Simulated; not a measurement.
# Structures of CdS$_{2}$: which is lowest?

Plane-wave DFT with scalar-relativistic PAW potentials, cutoff 420 eV, Γ-centred meshes chosen by cell and gap, Gaussian smearing with energies taken to zero width. Every cell was relaxed (cell and atoms) in a run of its own, within the symmetry of its start. Functional: PBE.

Relaxed structures (starts from databases or built by putting these elements on another compound's sites):
A. C2/m, 6 atoms in the computed cell, a = 7.198 Å, b = 4.198 Å, c = 5.283 Å, β = 117.4°; sites (symmetry × multiplicity) Cd 2/m × 2, S m × 4; start: built
B. I4/mmm, 3 atoms in the computed cell, a = 3.713 Å, c = 10.014 Å; sites (symmetry × multiplicity) Cd 4/mmm × 2, S 4mm × 4; start: built

Problem. Rank them by energy. Could pressure change the order?

Solution.
```tsv
structure	group	E − E(lowest) (meV/atom)	V (Å³/atom)	gap on mesh (eV)
A	C2/m	0.0	23.62	0.00
B	I4/mmm	411	23.01	0.00
```

A is lowest, 411 meV/atom under B. The two lowest differ in volume by under 3 %, too little for a first-order estimate of what pressure does to that pair (other pairs aren't weighed here); with rigid cells even 3 % in favour of the higher one would need about 93 GPa. Other structures may lie lower than all of these, and vibrations aren't counted.

Spin polarisation was left out, and a magnetic state may lie lower. The smearing is narrow for a metal on this mesh.

Of two timed runs behind this (PBE cell relaxation; inputs of 3 to 6 atoms), the shorter took 3 min of wall time and the longer 9 min, on one thread of Arm Neoverse V1 (where recorded). Some hosts were shared with other jobs. The program was a development build.
